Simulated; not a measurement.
All numbers below come from an electronic-structure code, DFT PBE, scalar-relativistic, plane waves, PAW. All cells share a 420 eV cutoff and Γ-centred k meshes spaced at most about 0.3 Å⁻¹ (2π included). No spin polarisation.

Formation energies are uncorrected and refer to the elements' standard structures at the same level.

These are static total energies at zero pressure. Larger cells and other orderings weren't all tried, so the list isn't exhaustive. Kohn–Sham gaps at this level usually fall short of measured ones. The reference form of S is held partly by dispersion forces, which this level lacks.

A search for MgCd2S3 gave 7 distinct relaxed structures. Coordination counts S atoms around Cd and Mg (those within 1.25 times the shortest such distance or 1.15 times the sum of covalent radii, 1.27 where that leaves under three). Cells relaxed within their symmetry can be saddle points.

Question: Which structure of MgCd2S3 came out lowest?

Answer: The one with Mg and Cd ordered on wurtzite sites, space group Cmc2_1 (No. 36), reached from: a cell proposed by chemical analogy. It has a = 12.425 Å, b = 7.172 Å, c = 6.731 Å, 25.0 Å³/atom, a gap of 1.83 eV on the mesh. Around Mg lie 4 S at 2.46–2.47 Å; around Cd lie 4 S at 2.56–2.57 Å; S on a site of symmetry 1 has 1 Mg at 2.46 Å and 3 Cd at 2.56–2.57 Å; S on a site of symmetry m is surrounded by 2 Mg at 2.47 Å and 2 Cd at 2.57 Å. Its energy over the elements is −0.918 eV/atom. A negative formation energy is needed for stability but isn't enough: competing phases decide. An observed structure of this formula, if there is one, may be missing.

```cif
data_structure
_symmetry_space_group_name_H-M 'Cmc2_1'
_symmetry_Int_Tables_number 36
_cell_length_a 12.4252
_cell_length_b 7.1722
_cell_length_c 6.7307
_cell_angle_alpha 90.000
_cell_angle_beta 90.000
_cell_angle_gamma 90.000
_cell_volume 599.81
loop_
_atom_site_label
_atom_site_type_symbol
_atom_site_symmetry_multiplicity
_atom_site_Wyckoff_symbol
_atom_site_fract_x
_atom_site_fract_y
_atom_site_fract_z
_atom_site_occupancy
Mg1 Mg 4 a 0.00000 0.83554 0.50048 1
Cd1 Cd 8 b 0.83484 0.33120 0.50123 1
S1 S 8 b 0.83817 0.32899 0.11933 1
S2 S 4 a 0.00000 0.84402 0.13340 1
```

Question: How much higher is the P-3m1 structure with 19.8 Å³/atom and coordination Mg 6, Cd 6 (reached from: Mg and Cd ordered on rock salt sites)?

Answer: 102 meV/atom. Its gap on the mesh is 0.92 eV.

Question: How much higher is the P3m1 structure with 25.0 Å³/atom and coordination Mg 4, Cd 4 (reached from: Mg and Cd ordered on zinc blende sites)?

Answer: 7 meV/atom. Its gap on the mesh is 1.53 eV.

Some types were kept out of the candidates beforehand, so the set may lack a known form.
